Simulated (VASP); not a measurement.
Input of a VASP 6.6.1 run:

INCAR

```
PREC     = Accurate       # precision mode
ENCUT    = 520            # plane-wave cutoff, eV
EDIFF    = 1E-6           # SCF threshold, eV
ISMEAR   = 0              # smearing method
SIGMA    = 0.03           # smearing width, eV
LREAL    = False          # projectors in reciprocal space
LASPH    = True           # aspherical terms in the spheres
NELM     = 60             # most SCF steps
ALGO     = Fast           # electronic algorithm
ISIF     = 2              # what is computed and relaxed
LWAVE    = False          # write WAVECAR
LCHARG   = True           # write CHGCAR
LDIPOL   = True         
IDIPOL   = 3            
DIPOL    = 0.5 0.5 0.500
LVHAR    = True         
LVACPOTAV= True         
KPAR     = 4
```

The input KPOINTS:

```
Automatic mesh
0
Gamma
  6 6 1
```

POSCAR

```
PbS                                     
1.0
    4.1361503600      0.0000000000      0.0000000000
    0.0000000000      4.1361503600      0.0000000000
    0.0000000000      0.0000000000     28.6235000000
  Pb              S             
     6     6
Direct
     0.0000000000000000    0.0000000000000000    0.2468478477562530
     0.5000000000000000    0.5000000000000000    0.3442402513696033
     0.0000000000000000    0.0000000000000000    0.4498625889153837
     0.5000000000000000    0.5000000000000000    0.5501374110846166
     0.0000000000000000    1.0000000000000000    0.6557597486303969
     0.5000000000000000    0.5000000000000000    0.7531521522437469
     0.5000000000000000    0.5000000000000000    0.2483930849869287
     0.0000000000000000    0.0000000000000000    0.3422401834679158
     0.5000000000000000    0.5000000000000000    0.4518517873448833
     0.0000000000000000    0.0000000000000000    0.5481482126551168
     0.5000000000000000    0.5000000000000000    0.6577598165320840
     0.0000000000000000    0.0000000000000000    0.7516069150130713
```

Potentials or basis: VASP PAW LDA potentials, release 64 (Pb_d, S).

The run is started by

```console
$ cat potpaw_LDA.64/Pb_d/POTCAR potpaw_LDA.64/S/POTCAR > POTCAR
$ mpirun -np 4 vasp_std > vasp.out
```

(1) What does it give for the ionisation potential of the upper face?

(2) What does it give for the largest force?

Results:

(1) 4.65 eV.

(2) 0.005 eV/Å.

The VASP run behind this took 3 min (wall time) on 4 MPI ranks of Intel Xeon Platinum 8559C (Emerald Rapids). The host was shared with other jobs.
